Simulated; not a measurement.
Computed with an electronic-structure code, DFT PBE, scalar-relativistic, plane waves, PAW. All cells share a 420 eV cutoff and Γ-centred k meshes spaced about 0.3 Å⁻¹ or finer (0.25 for metals, 2π included). These runs have no spin polarisation.

Temperature and zero-point effects are left out.

Two forms of Hf3TiO3 were relaxed alike.

A. Space group Pm-3m (No. 221), cubic, a = 4.481 Å. Around Hf lie 4 O at 2.24 Å, 4 Ti at 3.17 Å and 8 Hf at 3.17 Å; Ti has 6 O at 2.24 Å and 12 Hf at 3.17 Å; O is surrounded by 2 Ti at 2.24 Å and 4 Hf at 2.24 Å.

B. Space group P4mm (No. 99), tetragonal, a = 4.273 Å, c = 5.166 Å. Hf on a site of symmetry 2mm has 3 O at 2.23 Å, 1 O at 2.94 Å, 6 Hf at 3.02–3.17 Å, 2 Ti at 3.20 Å and 2 Ti at 3.50 Å; Hf on a site of symmetry 4mm is surrounded by 4 O at 2.22 Å, 4 Ti at 3.02 Å and 4 Hf at 3.17 Å; around Ti lie 5 O at 2.12–2.21 Å, 4 Hf at 3.02 Å, 1 O at 3.04 Å, 4 Hf at 3.20 Å and 4 Hf at 3.50 Å; O on a site of symmetry 4mm is surrounded by 1 Ti at 2.12 Å and 4 Hf at 2.23 Å; around O on a site of symmetry 2mm lie 2 Ti at 2.21 Å and 3 Hf at 2.22–2.23 Å.

Question: Which is lower in energy, and by how much?

Answer: B is lower, by 85 meV/atom. A has space group Pm-3m (No. 221), 12.9 Å³/atom and no gap on its mesh; B has space group P4mm (No. 99), 13.5 Å³/atom and no gap. Counting O atoms around Hf and Ti (those within 1.25 times the shortest such distance or 1.15 times the sum of covalent radii; a slash parts the counts of unlike sites), A has Hf 4, Ti 6 and B has Hf 3/4, Ti 5. The lower one is the more open, so pressure narrows the difference. Both come from trial cells of a structure search.

These runs have no spin–orbit coupling, which can matter for Hf. Trial moments fell under 0.15 μB along the way in Pm-3m and P4mm; another start might hold them. With atoms moved at random, B came back. A had no clear such test and can be a saddle point.

Wall time of the runs, where recorded: PBE cell relaxation (4 runs, 7 atoms), 94 s to 12 min each on one thread; PBE phonon run, 11 min on 3 threads. They ran on Intel Xeon at 2.5 GHz (Skylake/Cascade Lake). Launch command of the longest: `dft run input.yaml --threads 1 --pin off --max-ram 2560MiB --backend cpu --events-out ev --progress --plain --runs-dir out`. The times give a sense of scale, and aren't a controlled comparison. The hosts were shared, and the program was a development build.
